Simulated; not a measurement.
Trial structure of PdClF, not yet relaxed:

Only a and b repeat, and vacuum parts the sheet from its images along c.

```yaml
crystal:
  periodic: [true, true, false]
  lattice:
    - [3.30916, 0.00000, 0.00000]
    - [-1.65458, 2.86582, 0.00000]
    - [0.00000, 0.00000, 19.00000]
  atoms:
    - { symbol: Pd, position: [0.00000, 0.00000, 0.48579] }
    - { symbol: Cl, position: [0.00000, 0.00000, 0.62092] }
    - { symbol: F, position: [0.00000, 0.00000, 0.37908] }
```

These are results of an electronic-structure code, DFT PBE, scalar-relativistic, plane waves, PAW, not measurements. Plane waves to 420 eV, a k mesh through Γ of 6×6×1 on the computed 3-atom cell and Gaussian smearing (0.10 eV); no spin polarisation.

Energies over the elements count from the elements' standard structures at the same level (Cl₂, F₂ as molecules), with no fitted energy shifts.

Problem. How far from equilibrium is it?

Solution. The largest force is 2.40 eV/Å, and the energy is −0.06 eV/atom against the elements. The shortest distance is 2.03 Å.

Problem. Is it a good guess?

Solution. A rough one: relaxing gains about 0.31 eV/atom (the start's value is from the coarse mesh, so the gain is rough) in 14 ionic steps and ends at −0.37 eV/atom on the finer mesh. The symmetry stays p6mm (No. 77). The area per atom shrinks by 17.7 %, from 3.2 to 2.6 Å². The shortest distance goes from 2.03 Å (Pd–F) to 1.87 Å (Pd–F). In-plane cell: a = 3.001 Å, b = 3.001 Å, γ = 120.0°, thickness 4.09 Å between the outermost nuclei. Pd at height 1.87 Å has 1 F at 1.87 Å; Cl at height 4.09 Å has 1 Pd at 2.22 Å; F at height 0.00 Å has 1 Pd at 1.87 Å.

The last run used an 18×18×1 mesh for its 3-atom cell and Gaussian smearing of 0.10 eV. The relaxation can't lower the symmetry of the start, and the grade says only how near the guess is to its own end. Symmetry constrained the relaxation, so the result can be a saddle point.

Wall times with 3 atoms in the input, where recorded: PBE single point (3 runs), 6.6 to 32 s each; PBE cell relaxation (2 runs), 97 s to 2 min each. They ran on one thread of AMD EPYC 7R43 (Zen 3). Launch command: `dft run input.yaml --threads 1 --pin off --max-ram 2048MiB --backend cpu --events-out ev --progress --plain --runs-dir out`. This isn't a like-for-like benchmark. The hosts were shared with other jobs. The program was a development build.
